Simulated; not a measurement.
# What settings do to one calculation: Cr started on a Zn site in rutile ZnF2, 12 atoms, charge 0

unnamed code (PAW, plane waves), atoms fixed. The base input:

```yaml
crystal:
  lattice:
    - [4.717118, 0.000000, 0.000000]
    - [0.000000, 4.717118, 0.000000]
    - [0.000000, 0.000000, 6.257242]
  atoms:
    - { symbol: Zn, position: [0.999965, 0.001409, 0.005611] }
    - { symbol: Zn, position: [0.997117, 0.998679, 0.498485] }
    - { symbol: Zn, position: [0.495996, 0.505222, 0.747978] }
    - { symbol: Cr, position: [0.503037, 0.494151, 0.248819], spin: 4 }
    - { symbol: F, position: [0.301203, 0.301762, 0.001084] }
    - { symbol: F, position: [0.300399, 0.307225, 0.497103] }
    - { symbol: F, position: [0.688880, 0.693086, 0.005883] }
    - { symbol: F, position: [0.698253, 0.689640, 0.503744] }
    - { symbol: F, position: [0.194256, 0.810017, 0.250195] }
    - { symbol: F, position: [0.189473, 0.808498, 0.751749] }
    - { symbol: F, position: [0.805379, 0.198830, 0.248917] }
    - { symbol: F, position: [0.797452, 0.197750, 0.752944] }
kpoints:
  mp_grid: { grid: [2, 2, 2], shift: [0.5, 0.5, 0.5] }
hamiltonian:
  xc: pbesol
magnetization:
  spin_polarized: true
scf:
  occupations: { method: fermi_dirac, width: 0.01 }
output:
  forces: true
  eigenvalues: true
  stress: true
  populations: true
```

Command:

```sh
dft run in.yaml --threads 8 --pin off --max-ram 13300MiB --runs-dir r --events-out ev --progress --plain
```

It converged in 17 iterations and 3.2 s of wall time on 8 threads of a Platinum 8175M processor, on a host shared with other runs; peak host memory 0.72 GiB; largest force component 0.51 eV/Å, pressure 2.88 GPa. The cutoff was the default, 420 eV. The base isn't a converged reference: it has few k points, and its atoms are unrelaxed. Each run below changes the keys shown and caps the iterations.

| run | changed | ending | iterations | free energy less the base (meV per atom) | rms change of forces (eV/Å) | change of pressure (GPa) | wall time (s, shared host) |
| --- | --- | --- | --- | --- | --- | --- | --- |
| 1 | mixing algorithm linear, max_iter 70 | refused | – | – | – | – | – |
| 2 | ecutwfc 240 eV, max_iter 80 | converged | 16 | 2990.1 | 0.254 | -2.35 | 2.1 CPU |
| 3 | max_iter 90, total_charge 6 | converged | 32 | other zero | 1.758 | -15.46 | 4.8 CPU |
| 4 | mixing beta 1.0, max_iter 50 | converged | 17 | 0.0 | 0.000 | 0.00 | 3 CPU |
| 5 | ecutrho_ratio 3, mixing algorithm linear, max_iter 90 | refused | – | – | – | – | – |
| 6 | mixing algorithm msr1, accuracy high, max_iter 50 | converged | 17 | 0.0 | 0.000 | 0.00 | 2.9 CPU |
| 7 | n_extra_bands 1, max_iter 90 | refused | – | – | – | – | – |
| 8 | n_extra_bands 60, mixing beta 0.03, max_iter 90, total_charge 1 | converged | 12 | other zero | 1.200 | -6.31 | 4.1 CPU |
| 9 | xc_grid 1 (2 is the default), dispersion d3bjatm, max_iter 50 | converged | 17 | other zero | 0.051 | -0.60 | 3.4 CPU |
| 10 | width 0.2 eV, ecutwfc 550 eV, initial_magnetization 1, max_iter 70 | converged | 17 | -21.5 | 0.034 | 0.11 | 4.4 CPU |

«Other zero»: another functional, charge or dispersion term moves the zero of energy, so the difference says nothing of accuracy.

Problem. Which changes leave the result alone, and which of the same physical model moves the forces most?

Solution. The forces move by under 0.002 eV/Å in runs 4, 6. Run 2 (ecutwfc 240 eV, max_iter 80) moves them most among the runs with the same functional, charge and dispersion term, by 0.254 eV/Å.

Problem. Why did some runs give no result?

Solution. - run 1: YAML parse error: error: line 28 column 24: unknown variant `linear`, expected one of auto, anderson, broyden, msr1
- run 5: YAML parse error: error: line 29 column 24: unknown variant `linear`, expected one of auto, anderson, broyden, msr1
- run 7: inconsistent input (scf.n_extra_bands): n_bands = 54 cannot host the net starting moment |Σ_I m_I| = 4.0000 μB: with N_el = 106 the majority spin channel must hold (N_el + |M|)/2 = 55.0000 electrons at no more than one per band — at least 55 bands (54 bands …

Hardware used for the timed runs behind this: 8 threads of Intel Xeon Platinum 8175M. The machines were shared, and the program was a development build.
